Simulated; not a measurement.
Elements on the sites of an ideal diamond lattice, at a guessed lattice constant:

```yaml
crystal:
  lattice:
    - [-4.91564, -4.91564, 0.00000]
    - [0.00000, 4.91564, 4.91564]
    - [-4.91564, 4.91564, -4.91564]
  atoms:
    - { symbol: C, position: [0.00000, 0.00000, 0.00000] }
    - { symbol: C, position: [0.00000, 0.50000, 0.00000] }
    - { symbol: C, position: [0.83333, 0.66667, 0.66667] }
    - { symbol: C, position: [0.83333, 0.16667, 0.91667] }
    - { symbol: C, position: [0.66667, 0.33333, 0.58333] }
    - { symbol: C, position: [0.83333, 0.66667, 0.91667] }
    - { symbol: C, position: [0.66667, 0.83333, 0.58333] }
    - { symbol: C, position: [0.00000, 0.00000, 0.25000] }
    - { symbol: Si, position: [0.50000, 0.00000, 0.00000] }
    - { symbol: Si, position: [0.33333, 0.16667, 0.66667] }
    - { symbol: Si, position: [0.50000, 0.50000, 0.00000] }
    - { symbol: Si, position: [0.33333, 0.66667, 0.66667] }
    - { symbol: Si, position: [0.33333, 0.16667, 0.91667] }
    - { symbol: Si, position: [0.16667, 0.33333, 0.58333] }
    - { symbol: Si, position: [0.16667, 0.83333, 0.58333] }
    - { symbol: Si, position: [0.50000, 0.00000, 0.25000] }
    - { symbol: Ge, position: [0.83333, 0.16667, 0.66667] }
    - { symbol: Ge, position: [0.66667, 0.33333, 0.33333] }
    - { symbol: Ge, position: [0.16667, 0.33333, 0.33333] }
    - { symbol: Ge, position: [0.66667, 0.83333, 0.33333] }
    - { symbol: Ge, position: [0.16667, 0.83333, 0.33333] }
    - { symbol: Ge, position: [0.50000, 0.50000, 0.25000] }
    - { symbol: Ge, position: [0.00000, 0.50000, 0.25000] }
    - { symbol: Ge, position: [0.33333, 0.66667, 0.91667] }
```

Cell and atoms were relaxed without symmetry on coarser meshes and computed once more. All numbers below come from DFT PBE, scalar-relativistic, plane waves, PAW.

Plane waves to 420 eV, a k mesh through Γ of 5×5×4 on the computed 24-atom cell and Gaussian smearing (0.10 eV); no spin polarisation.

The relaxation ran on 2×2×2 (shifted) and then 4×3×3 k points with a smearing of 0.1 eV, from sites shaken by 0.02 Å.

Task: What does the relaxation give?

Result: A volume of 16.68 Å³/atom and no gap on the mesh. It lies 0.53 eV/atom above the elements' standard states (static lattices, no corrections for gases). The atoms leave their sites by 0.60 Å (root mean square) and 1.06 Å at most, and the cell stretches by up to 13.6 % at fixed volume, so the lattice hasn't survived.

```
C Si Ge
1.0
    -4.71940   -4.67682    0.16656
    -0.75025    5.26760    5.51494
    -5.03828    5.16470   -4.66156
C Si Ge
8 8 8
Direct
  0.00517 0.09207 0.04389
  0.99690 0.62471 0.93989
  0.83992 0.70664 0.68559
  0.83741 0.10122 0.94975
  0.62029 0.19352 0.62984
  0.82214 0.62608 0.85049
  0.68295 0.73614 0.59204
  0.99147 0.04339 0.21667
  0.53736 0.01166 0.01217
  0.33118 0.12565 0.67887
  0.52860 0.50655 0.96770
  0.37724 0.66583 0.63298
  0.30451 0.17719 0.94188
  0.19644 0.34451 0.57194
  0.12787 0.82053 0.58518
  0.50282 0.98602 0.27760
  0.87070 0.20976 0.73385
  0.68154 0.26275 0.40900
  0.05278 0.29855 0.31206
  0.70594 0.81234 0.35773
  0.12955 0.86896 0.30444
  0.56662 0.49542 0.24833
  0.96386 0.56540 0.16836
  0.32306 0.70365 0.90239
```

Cost: 2 runs of about 11 core-minutes in all (earlier runs that led there not counted), on Intel Xeon 6975P-C (Granite Rapids) (shared hosts).